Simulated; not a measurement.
Kick test of a cell of BaGaGeH

The cell was relaxed from a distorted copy of a database structure.

The calculation used an electronic-structure code, DFT PBE, scalar-relativistic, plane waves, PAW. Settings: cutoff 420 eV, Γ-centred mesh 12×12×8 on the computed 4-atom cell, Gaussian smearing of 0.01 eV; no spin polarisation.

The cell below (4 atoms, space group P3m1 (No. 156)) is relaxed within its symmetry.

```
Ba Ga Ge H
1.0
     4.36993    0.00000    0.00000
    -2.18497    3.78447    0.00000
     0.00000    0.00000    5.24614
Ba Ga Ge H
1 1 1 1
Direct
  0.66667 0.33333 0.99972
  0.33333 0.66667 0.44995
  0.00000 0.00000 0.55453
  0.33333 0.66667 0.11591
```

For the test a repeat of it with 8 atoms (edges 4.37, 5.25, 7.57 Å) was strained at random (σ = 1.5 % a component), the atoms were moved at random (σ = 0.15 Å), and all was relaxed again on a coarse 6×4×4 mesh (in the run’s order of axes) with 0.20 eV smearing, with no symmetry imposed.

Task: Is the structure stable against such a distortion?

Result: It returns, within 1 meV/atom of the unmoved cell on that mesh and with the same symmetry when read at 0.1 Å (P1 at 0.01 Å, so small strains and shifts remain). No instability shows in this cell; modes of other wave vectors, which need another repeat, aren't tested.

Wall time of the runs, where recorded: PBE single point (8 atoms), 55 s; PBE cell relaxation (2 runs, 4 to 8 atoms), 7 to 8.3 min each. They ran on one thread of Intel Xeon at 2.5 GHz (Skylake/Cascade Lake). This isn't a like-for-like benchmark. The hosts were shared, so the times are rough. The program was a development build.
